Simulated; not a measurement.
**RbLuS2 (NaFeO2 type): zero-pressure volume and bulk modulus with r²SCAN + D3(BJ)-ATM**

One table from this session's results is given with a row withheld; the runs are named, their logs left out.

Program: an electronic-structure code. Level of theory: DFT r²SCAN + D3(BJ)-ATM, scalar-relativistic, plane waves, PAW. These are calculated values, not measurements.

1 further run of the same task is left out (set aside as unsound or not needed).

### The system as given

Symmetry: R-3m, No. 166, trigonal system. Conventional cell: a = 3.987 Å, b = 3.987 Å, c = 22.886 Å, α = 90.00°, β = 90.00°, γ = 120.00°. Rb (site symmetry -3m) is surrounded by 6 S at 3.30 Å. Lu (site symmetry -3m) has 6 S at 2.72 Å as nearest neighbours. S (site symmetry 3m) is surrounded by 3 Lu at 2.72 Å and 3 Rb at 3.30 Å.

As a file:

```
CELL_PARAMETERS angstrom
1.99340 1.15089 7.62872
-1.99340 1.15089 7.62872
0.00000 -2.30178 7.62872
ATOMIC_POSITIONS crystal
Rb 0.50000 0.50000 0.50000
Lu 0.00000 0.00000 0.00000
S 0.27007 0.27007 0.27007
S 0.72993 0.72993 0.72993
```

An earlier run on this cell at PBE gave 0.55 GPa at 26.253 Å³/atom (8×8×8 mesh), mesh gap 2.30 eV.

The first run:

Contents of input.yaml:

```yaml
crystal:
  lattice:
    - [1.9933989797, 1.1508894375, 7.6287181926]
    - [-1.9933989797, 1.1508894375, 7.6287181926]
    - [0.0, -2.301778875, 7.6287181927]
  atoms:
    - { symbol: Rb, position: [0.5, 0.5, 0.5] }
    - { symbol: Lu, position: [0.0, 0.0, 0.0] }
    - { symbol: S, position: [0.2700688819, 0.2700688819, 0.2700688819] }
    - { symbol: S, position: [0.7299311181, 0.7299311181, 0.7299311181] }
basis:
  ecutwfc: 500
  ecutrho_ratio: 4
kpoints:
  mp_grid: { grid: [8, 8, 8] }
hamiltonian:
  xc: r2scan
  dispersion: d3bjatm
scf:
  occupations: { method: gaussian, width: 0.05 }
output:
  forces: true
  stress: true
  eigenvalues: true
relax:
  f_tol: 0.02
  max_steps: 40
  cell: { stress_tol: 0.2, fix: [volume] }
```

The run is started by

```bash
$ dft run input.yaml --threads 4 --pin off --max-ram 6144MiB --backend cpu --events-out ev --progress --plain --runs-dir out
```

Steps of the session up to this table: At the given cell; Stepping to 26.095 Å³/atom; Stepping to 25.781 Å³/atom; Volume × 0.98 of the new zero; Volume × 1.02 of the new zero; Volume × 0.96 of the new zero; Volume × 1.04 of the new zero.

One of the session's tables, all rows but one given; the rest of the session is left out.

It belongs to the step «Energy and pressure against volume». 

```
volume (Å³/atom)  energy (meV/atom)  pressure (GPa)
          24.750               6.91            2.25
          25.266               1.64            1.05
          25.781               0.00           -0.01
          26.297                  ?               ?
          26.813               6.16           -1.83
```

**Question.** Estimate the row for volume (Å³/atom) = 26.297.

Worked estimate for «energy (meV/atom)». A straight line through the neighbours (25.781, 0.00) and (26.813, 6.16) gives 0.00 + (6.16 − 0.00) × (26.297 − 25.781) / (26.813 − 25.781) = 3.08; a parabola fitted to 3 rows on both sides gives 1.50.

As computed: energy (meV/atom): 1.62; pressure (GPa): -0.97. In «energy (meV/atom)» the line misses by +1.46 and the parabola by -0.12.

Run times: 8 of the runs behind this (inputs of 4 atoms) took 31 to 56 s of wall time each (median 50 s), on 4 threads of Arm Neoverse N1. Of these: PBE fixed-volume relaxation, 31 s. The hosts were shared with other jobs. The program was a development build.
